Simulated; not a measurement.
Computed with DFT PBE, scalar-relativistic, plane waves, PAW. Cutoff 420 eV, Γ-centred meshes of about 0.25 Å⁻¹ or finer for metals and 0.3 Å⁻¹ for insulators (2π included), Gaussian smearing. No spin polarisation.

All energies are static (0 K, no zero-point motion).

Two forms of Ge4MoPt were relaxed alike.

A.

```
Ge Mo Pt
1.0
    -2.99385    2.99385    2.85560
     2.99385   -2.99385    2.85560
     2.99385    2.99385   -2.85560
Ge Mo Pt
4 1 1
Direct
  0.90074 0.40074 0.80149
  0.59926 0.09926 0.19851
  0.09926 0.90074 0.50000
  0.40074 0.59926 0.50000
  0.00000 0.00000 0.00000
  0.50000 0.50000 0.00000
```

B.

```
Ge Mo Pt
1.0
     7.21742    0.00000    0.00000
     0.00000    3.53539    0.00000
    -0.82678    0.00000    8.01995
Ge Mo Pt
8 2 2
Direct
  0.25237 0.75000 0.50799
  0.94915 0.75000 0.32170
  0.74763 0.25000 0.49201
  0.05085 0.25000 0.67830
  0.13862 0.25000 0.08694
  0.52178 0.25000 0.86901
  0.86138 0.75000 0.91306
  0.47822 0.75000 0.13098
  0.23557 0.75000 0.85513
  0.76443 0.25000 0.14488
  0.41617 0.25000 0.34215
  0.58383 0.75000 0.65785
```

Question: Which would you expect to be lower, and how large is the difference?

Answer: B is lower, by 35 meV/atom. A has space group I422 (No. 97), 17.1 Å³/atom and no gap on its mesh; B has space group P2_1/m (No. 11), 17.1 Å³/atom and no gap. Counting Ge atoms around Mo and Pt (those within 1.25 times the shortest such distance or 1.15 times the sum of covalent radii), A has Mo 8, Pt 8 and B has Mo 9, Pt 6. A and B both hold Ge–Ge pairs. In A, around Ge lie 1 Ge at 2.55 Å, 2 Mo at 2.69 Å and 2 Pt at 2.69 Å; around Mo lie 8 Ge at 2.69 Å and 2 Pt at 2.86 Å; Pt is surrounded by 8 Ge at 2.69 Å and 2 Mo at 2.86 Å. In B, Ge on its first site is surrounded by 1 Ge at 2.52 Å, 3 Pt at 2.57–2.58 Å, 2 Ge at 2.75 Å and 1 Mo at 2.81 Å; Mo is surrounded by 9 Ge at 2.56–2.81 Å and 1 Pt at 3.11 Å; Pt is surrounded by 6 Ge at 2.53–2.72 Å and 1 Mo at 3.11 Å; 3 more sites not described. Both come from trial cells of a structure search.

Spin–orbit coupling, which can matter for Pt, is left out. Trial moments fell under 0.15 μB along the way in I422 and P2_1/m; another start might hold them. With atoms moved at random, B came back. A had no clear such test and can be a saddle point.

Wall-clock times, where recorded: PBE single point (2 runs, 6 to 12 atoms), 24 s to 1.8 min each on one thread; PBE cell relaxation (2 runs, 6 to 12 atoms), 2.4 to 6.8 min each on one thread; PBE phonon run, 46 min on 3 threads. They ran on Intel Xeon at 2.7 GHz. Launch command of the longest: `dft run input.yaml --threads 3 --pin off --max-ram 7680MiB --backend cpu --events-out ev --progress --plain --runs-dir out`. The times give a sense of scale, and aren't a controlled comparison. The hosts were shared with other jobs. The program was a development build.
